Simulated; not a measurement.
# ZrW2 (C15 type): a single-point run

Aim: a sound single-point run of ZrW2 (C15 type). The structure is shown as the input types it.

Computed with an electronic-structure code (DFT, PBE, PAW with the program's default frozen-core files, scalar-relativistic (as first typed), unless a step's input says otherwise).

## (1) The structure to begin with

Symmetry: Fd-3m, No. 227, cubic system. Conventional cell: a = 7.654 Å, b = 7.654 Å, c = 7.654 Å, α = 90.00°, β = 90.00°, γ = 90.00°. Zr (site symmetry -43m) has 12 W at 3.17 Å and 4 Zr at 3.31 Å as nearest neighbours. Around W (site symmetry -3m) lie 6 W at 2.71 Å.

As a file:

```
Zr W
1.0
     0.00000    3.82709    3.82709
     3.82709    0.00000    3.82709
     3.82709    3.82709    0.00000
Zr W
2 4
Direct
  0.12500 0.12500 0.12500
  0.87500 0.87500 0.87500
  0.50000 0.50000 0.50000
  0.50000 0.50000 0.00000
  0.50000 0.00000 0.50000
  0.00000 0.50000 0.50000
```

## (2) Running it

input.yaml

```yaml
crystal:
  lattice:
    - [0.0, 3.827089004, 3.827089004]
    - [3.827089004, 0.0, 3.827089004]
    - [3.827089004, 3.827089004, 0.0]
  atoms:
    - { symbol: Zr, position: [0.125, 0.125, 0.125], spin: 2.0 }
    - { symbol: Zr, position: [-0.125, -0.125, -0.125] }
    - { symbol: W, position: [0.5, 0.5, 0.5] }
    - { symbol: W, position: [0.5, 0.5, 0.0] }
    - { symbol: W, position: [0.5, 0.0, 0.5] }
    - { symbol: W, position: [0.0, 0.5, 0.5] }
kpoints:
  mp_grid: { grid: [8, 8, 8] }
scf:
  occupations: { method: fermi_dirac, width: 0.05 }
  max_iter: 80
hamiltonian:
  xc: pbe
  pseudopotentials: { kind: paw }
output:
  forces: true
  stress: true
  eigenvalues: true
  efg: { contact_densities: true }
  populations: true
```

Command:

```
$ dft run input.yaml --threads 2 --pin off --max-ram 5120MiB --backend cpu --events-out ev --progress --plain --runs-dir out
```

Q: Will this input give a usable result? If not, why, and what should change?

Nothing was computed: the input was turned down at the start. The line that matters: «inconsistent input (magnetization.spin_polarized): false but per-atom `spin:`, `per_species`, `initial_magnetization`, `magnetic_field`, or `spin_locking` is set»

The atoms carry spins in the input while the run has one spin channel.

What to do: switch spin polarisation on, or remove the moments.
